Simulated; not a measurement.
Relaxed sheet of BPF2 (a trial structure of the chair type), cell area A = 9.315 Å²:

```
CELL_PARAMETERS angstrom
3.27957 0.00000 0.00000
-1.63978 2.84019 0.00000
0.00000 0.00000 32.00000
ATOMIC_POSITIONS crystal
B 0.33333 0.66667 0.50972
P 0.66667 0.33333 0.49011
F 0.33333 0.66667 0.55303
F 0.66667 0.33333 0.43995
```

All numbers below come from DFT PBE+D3(BJ), scalar-relativistic, plane waves, PAW. Settings: cutoff 420 eV, Γ-centred mesh 9×9×1 on the computed 4-atom cell, Gaussian smearing of 0.02 eV; no spin polarisation. The sheet is isolated along c (Coulomb cut-off).

Under strain along x with y held, atoms relaxed, stress positive in compression; ΔE is the free energy at this smearing, of which the stress is the derivative:

```
strain (%)  σxx (N/m)  σyy (N/m)  ΔE (meV/cell) thickness (Å)
        -2      1.952      0.259          11.25          3.624
        +2     -1.707     -0.241          10.26          3.613
```

(1) Which in-plane elastic constants follow from the stresses?

(2) Do the energies agree?

(3) The unstrained thickness between the outer atoms is 3.618 Å. How does it respond?

(4) The gap on the k mesh is 0.784 eV at −2 %, 0.924 eV unstrained and 0.918 eV at +2 %. What is its slope?

## Answers

(1) Central differences over Δε = 0.04 give C11 = 91.5 N/m from the stress along the strain and C12 = 12.5 N/m from the stress across it. The sheet is hexagonal, so C22 = C11: Poisson's ratio is C12/C11 = 0.14, Young's modulus (C11² − C12²)/C11 = 90 N/m and the shear modulus (C11 − C12)/2 = 39.5 N/m.

(2) The second difference [ΔE(−ε) + ΔE(+ε)]/(A·ε²) = (11.25 + 10.26) meV/(9.315 Å² × 0.0004) × 16.02 N/m per eV/Å² = 92.5 N/m should equal C11 = 91.5 N/m; they differ by 1.1 %, so the two routes agree. The stress in compression and in tension differ in size because of the third-order constants.

(3) d ln t/dε = (3.613 − 3.624)/(3.618 × 0.04) = -0.08: the sheet thins as it is stretched, as its bonds turn towards the plane.

(4) On the stretched side -3 meV a percent, on the compressed side 70 meV a percent. The slopes differ, though both band edges stay at the same k points of the mesh: the gap curves with strain, or bands of different character cross there.

Wall time of the runs with 4 atoms in the input, where recorded: PBE+D3(BJ) cell relaxation, 9.4 s; PBE+D3(BJ) relaxation (3 runs), 19 to 25 s each. They ran on one thread (processor not recorded). Each time covers all that its run computed. The program was a development build.
